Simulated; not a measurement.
This trial cell of Hf₆F was written down by chemical analogy (P-3m1, No. 164). Its size is a guess.

```
Hf F
1.0
     3.15000    0.00000    0.00000
    -1.57500    2.72798    0.00000
     0.00000    0.00000   15.00000
Hf F
6 1
Direct
  0.66667 0.33333 0.91500
  0.33333 0.66667 0.08500
  0.66667 0.33333 0.25200
  0.33333 0.66667 0.41700
  0.33333 0.66667 0.74800
  0.66667 0.33333 0.58300
  0.00000 0.00000 0.00000
```

Computed with DFT PBE, scalar-relativistic, plane waves, PAW. Cutoff 420 eV, Gaussian smearing, Γ-centred meshes. Cell and atoms relax first on a coarse mesh, the cell is then made exact in the group found at 0.06 to 0.08 Å, and last on a converged mesh; the steps can't lower the symmetry of their start. No spin polarisation.

A guess keeps its type if space group and coordination stay and the shape of the cell changes little (axis ratios within about 15 %, angles within 6°); the volume may change.

Problem. Will the relaxed cell still be of the starting type?

Solution. It keeps its type. The symmetry stays P-3m1 (No. 164). The volume per atom grows by 10.8 %, from 18.4 to 20.4 Å³. The shortest distance goes from 2.22 Å (Hf–F) to 2.47 Å (Hf–F). The ratio c/a of the conventional cell changes by a factor of 1.01. Counting neighbours within 15 % of an atom's shortest distance, the start has F 6, Hf 3/12 and the end F 6, Hf 3/12.

Formation energies are uncorrected and refer to the elements' standard structures at the same level (F₂ as a molecule).

Problem. At what energy does it end?

Solution. −0.41 eV/atom.

The last run used a 12×12×2 mesh (in the run's order of axes) for its 7-atom cell and Gaussian smearing of 0.10 eV. Spin–orbit coupling, which can matter for Hf, is left out. The cell is a metal run without spin; a magnetic state may lie lower. A structure relaxed within its symmetry needn't be a true minimum. Another cell of the same search, in P-31m, lies 82 meV/atom lower, so this cell isn't the stable form at this level.

In counts of neighbours, a slash parts the counts of unlike sites.

Run times: 3 of the runs behind this (PBE cell relaxation; inputs of 7 atoms) took 20 s to 2.4 min of wall time each, on one thread of Intel Xeon 6975P-C (Granite Rapids). Launch command: `dft run input.yaml --threads 1 --pin off --max-ram 2560MiB --backend cpu --events-out ev --progress --plain --runs-dir out`. The hosts were shared with other jobs. The program was a development build.
